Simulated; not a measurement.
## Thermal properties of SiO2 from its phonons

The calculation used DFT PBE+D3(BJ), scalar-relativistic, plane waves, PAW. Cutoff 420 eV, 12×12×6 k-points (Γ-centred), fixed occupations. No spin polarisation. Phonons by linear response, acoustic sum rule imposed.

Relaxed structure:
Space group P-3m1 (No. 164). a = 2.686 Å, b = 2.686 Å, c = 4.601 Å, α = 90.00°, β = 90.00°, γ = 120.00°
```csv
atom,site,symmetry,x,y,z
Si,1a,-3m.,0.0000,0.0000,0.0000
O,2d,3m.,0.3333,0.6667,0.1990
```

It was reached by relaxing an invented guess, and it needn't be the stable form of this composition. The q mesh is coarse, so values between its points are rough.

Force constants from linear response on a 3×3×2 q mesh, interpolated to a fine mesh.

(1) What is the zero-point energy per atom?

(2) How large are the vibrational entropy and heat capacity at 300 K?

(3) Tabulate them against temperature.

Results:

(1) 102.0 meV.

(2) S = 1.17 k_B and C_V = 1.74 k_B per atom, 58 % of the Dulong–Petit value.

(3)
```csv
T (K),F_vib (meV/atom),S (k_B/atom),C_V (k_B/atom)
100,101.5,0.16,0.31
200,98.4,0.60,1.08
300,90.8,1.17,1.74
400,78.3,1.73,2.16
500,61.1,2.24,2.41
600,39.7,2.70,2.57
700,14.7,3.10,2.67
800,-13.6,3.47,2.74
900,-44.9,3.79,2.79
1000,-78.9,4.09,2.83
```

Time and hardware: the PBE+D3(BJ) phonon run behind this took 2.2 min on one thread of Intel Xeon 6975P-C (Granite Rapids), with a peak memory of 0.83 GiB. The command was `dft run input.yaml --threads 1 --pin off --max-ram 2560MiB --backend cpu --events-out ev --progress --plain --runs-dir out`. The host was shared, and the program was a development build.
